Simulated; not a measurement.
## Zr2AlN3: competing structures

Computed with DFT PBE, scalar-relativistic, plane waves, PAW. Settings: cutoff 420 eV, Γ-centred meshes spaced at most about 0.3 Å⁻¹, and about 0.25 Å⁻¹ or finer for metals (2π included), Gaussian smearing. No spin polarisation.

Formation energies are uncorrected and refer to the elements' standard structures at the same level (N₂ as a molecule).

All energies are static (0 K, no zero-point motion). Only the structures computed here compete, so a lower one can exist. The k mesh leaves some 4 meV/atom of noise in the energy of each metallic cell.

Invented guesses were relaxed alike, and ends that match in structure were merged. ΔE counts from the first row. Coordination counts N atoms around Al and Zr (those within 1.25 times the shortest such distance or 1.15 times the sum of covalent radii, 1.27 where that leaves under three; a plus sign parts nearer from farther groups; the shortest distance is added where it exceeds 1.18 times the sum of covalent radii). The ends were matched against large subsets of the Crystallography Open Database and the Materials Project, so a missing match doesn't prove that a structure is unreported.

| # | reached from | type and space group | atoms | Å³/atom | coordination | ΔE (meV/atom) | gap on mesh (eV) | in databases |
| --- | --- | --- | --- | --- | --- | --- | --- | --- |
| 1 | Zr and Al ordered on rock salt sites | P-3m1 (No. 164) | 6 | 11.0 | Zr 6, Al 6 | 0 | 0.00 | no match |
| 2 | Zr and Al ordered on rock salt sites | I4/mmm (No. 139) | 6 | 11.2 | Zr 5+1, Al 2+4 | 29 | 0.00 | no match |
| 3 | Zr/Al ordered on a cell of ZrN | P6_3/mmc (No. 194) | 12 | 11.2 | Zr 6, Al 6 | 175 | 0.00 | no match |
| 4 | Zr and Al ordered on zinc blende sites | P3m1 (No. 156) | 6 | 13.9 | Zr 4, Al 4 | 204 | 0.00 | no match |
| 5 | Zr and Al ordered on wurtzite sites | P3m1 (No. 156) | 12 | 13.8 | Zr 4, Al 4 | 216 | 0.00 | no match |
| 6 | Li2PrO3 type (Cmmm) | Cmmm (No. 65) | 6 | 12.1 | Zr 5, Al 6 | 238 | 0.00 | no match |
| 7 | Zr and Al ordered on wurtzite sites | P6_3mc (No. 186) | 12 | 13.9 | Zr 4, Al 4 | 244 | 0.00 | no match |
| 8 | YB2Ru3 type (P6/mmm) | P6/mmm (No. 191) | 6 | 14.0 | Zr 6, Al 12 from 3.2 Å | 573 | 0.00 | no match |
| 9 | random cell | P4mm (No. 99) | 6 | 17.5 | Zr 2+4, Al 2 | 718 | 0.00 | no match |
| 10 | random cell | R-3m (No. 166) | 6 | 13.1 | Zr 1+3, Al 6 | 762 | 0.00 | no match |
| 11 | Zr2CoMo3 type (R-3m) | R-3m (No. 166) | 6 | 12.9 | Zr 3, Al 6 | 868 | 0.00 | no match |
| 12 | random cell | P6/mmm (No. 191) | 6 | 13.9 | Zr 2+3, Al 2 | 1722 | 0.00 | no match |

The lowest: Space group P-3m1 (No. 164), trigonal, a = 3.135 Å, c = 7.781 Å. Around Zr lie 6 N at 2.23–2.33 Å, 9 Zr at 3.14–3.18 Å and 3 Al at 3.15 Å; Al is surrounded by 6 N at 2.13 Å, 6 Al at 3.14 Å and 6 Zr at 3.15 Å; N on a site of symmetry 3m has 3 Al at 2.13 Å and 3 Zr at 2.33 Å; around N on a site of symmetry -3m lie 6 Zr at 2.23 Å. Its energy over the elements is −1.41 eV/atom. Whether it is stable depends on the other phases of the system, which aren't compared here. An observed structure of this formula, if there is one, may be missing.

```cif
data_structure
_symmetry_space_group_name_H-M 'P-3m1'
_symmetry_Int_Tables_number 164
_cell_length_a 3.1354
_cell_length_b 3.1354
_cell_length_c 7.7812
_cell_angle_alpha 90.000
_cell_angle_beta 90.000
_cell_angle_gamma 120.000
_cell_volume 66.25
loop_
_atom_site_label
_atom_site_type_symbol
_atom_site_symmetry_multiplicity
_atom_site_Wyckoff_symbol
_atom_site_fract_x
_atom_site_fract_y
_atom_site_fract_z
_atom_site_occupancy
Zr1 Zr 2 d 0.66667 0.33333 0.33198 1
Al1 Al 1 a 0.00000 0.00000 0.00000 1
N1 N 2 d 0.33333 0.66667 0.14370 1
N2 N 1 b 0.00000 0.00000 0.50000 1
```

The second: Space group I4/mmm (No. 139), tetragonal, a = 3.161 Å, c = 13.414 Å. Zr has 5 N at 2.23–2.25 Å, 1 N at 2.45 Å, 4 Al at 3.16 Å and 8 Zr at 3.16 Å; around Al lie 2 N at 2.02 Å, 4 N at 2.24 Å, 8 Zr at 3.16 Å and 4 Al at 3.16 Å; N on a site of symmetry 4/mmm has 2 Zr at 2.23 Å and 4 Al at 2.24 Å; N on a site of symmetry 4mm is surrounded by 1 Al at 2.02 Å, 4 Zr at 2.25 Å and 1 Zr at 2.45 Å. Counting N atoms around Al and Zr, the first has Zr 6, Al 6 and the second has Zr 5+1, Al 2+4. Cells relaxed within their symmetry can be saddle points.

```
Zr Al N
1.0
    -1.58040    1.58040    6.70699
     1.58040   -1.58040    6.70699
     1.58040    1.58040   -6.70699
Zr Al N
2 1 3
Direct
  0.83341 0.83341 0.00000
  0.16659 0.16659 0.00000
  0.50000 0.50000 0.00000
  0.00000 0.00000 0.00000
  0.65076 0.65076 0.00000
  0.34924 0.34924 0.00000
```

Some candidate types were left out of the draw beforehand, so a known form may be missing.
